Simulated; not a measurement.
PdS2 (1T monolayer), relaxed with r2SCAN: 5 runs in a PAW code, each a calculation of independent-particle optics. The sheet's in-plane cell has a = 3.513 Å, b = 3.513 Å (γ = 120.0°), and its outermost atoms lie 2.51 Å apart along the normal. Around Pd lie 6 S at 2.39 Å; around S lie 3 Pd at 2.39 Å. Computed, not measured; no magnetism was allowed, and whether the structure is a known phase isn't checked.

```xyz
3
Lattice="3.5133 0.0000 0.0000 -1.7566 3.0426 0.0000 0.0000 0.0000 29.7413" Properties=species:S:1:pos:R:3 pbc="T T F"
Pd    0.0000    0.0000    9.0000
S     0.0000    2.0284   10.2553
S     1.7566    1.0142    7.7447
```
Two periodic directions, a and b.

On meshes this coarse, single peaks can be features of the mesh. No local fields, no excitons; the zone sum runs over the cells of the mesh, and ε∞ includes the bands left out of the spectrum. Up to four peaks are listed, those above 15 % of the tallest and inside the complete range; the four can differ from row to row. Rows marked drawn have settings drawn at random (some not listed).

```tsv
functional	k mesh	broadening (eV)	scissors (eV)	range (eV)	settings	direct gap on the mesh before scissors (eV)	ε∞ xx	ε∞ yy	ε∞ zz	complete up to (eV)	tallest peaks of mean ε₂ (eV)
PBE	6×6×1	0.1	0.00	0–12	chosen	1.59	4.83	4.83	2.68	12.0	1.65 2.40 3.35
r2SCAN	6×6×1	0.1	0.00	0–12	chosen	1.77	4.38	4.38	2.54	12.0	1.85 2.60 3.60
PBE	6×6×1	0.1	0.62 (to HSE06)	0–12	chosen	1.59	4.02	4.02	2.42	12.0	2.30 3.05 4.00
LDA	12×12×1	0.4	0.00	2–6	drawn	1.47	5.15	5.15	2.72	6.0	none
r2SCAN	6×6×1	0.15	2.50	0–15	drawn	1.77	2.76	2.76	1.96	15.0	4.40
```

A sheet's ε refers to the whole height of the cell: ε − 1 falls as one over that height, zz lacks the depolarisation, and means are over the plane.

The fundamental gap is indirect (1.50 eV with PBE on 6×6×1); the table holds the direct one. The two differ by only 0.09 eV.

Spin-orbit coupling is left out.

Timing: 5 timed runs behind this (inputs of 3 atoms) took 12 to 47 s of wall time each (median 26 s), on 2 threads of AMD EPYC 7R13 (Zen 3). Launch command: `dft run input.yaml --threads 2 --pin off --max-ram 20275MiB --backend cpu --events-out ev --progress --plain --runs-dir out`. The hosts were shared with other jobs. The program was a development build.
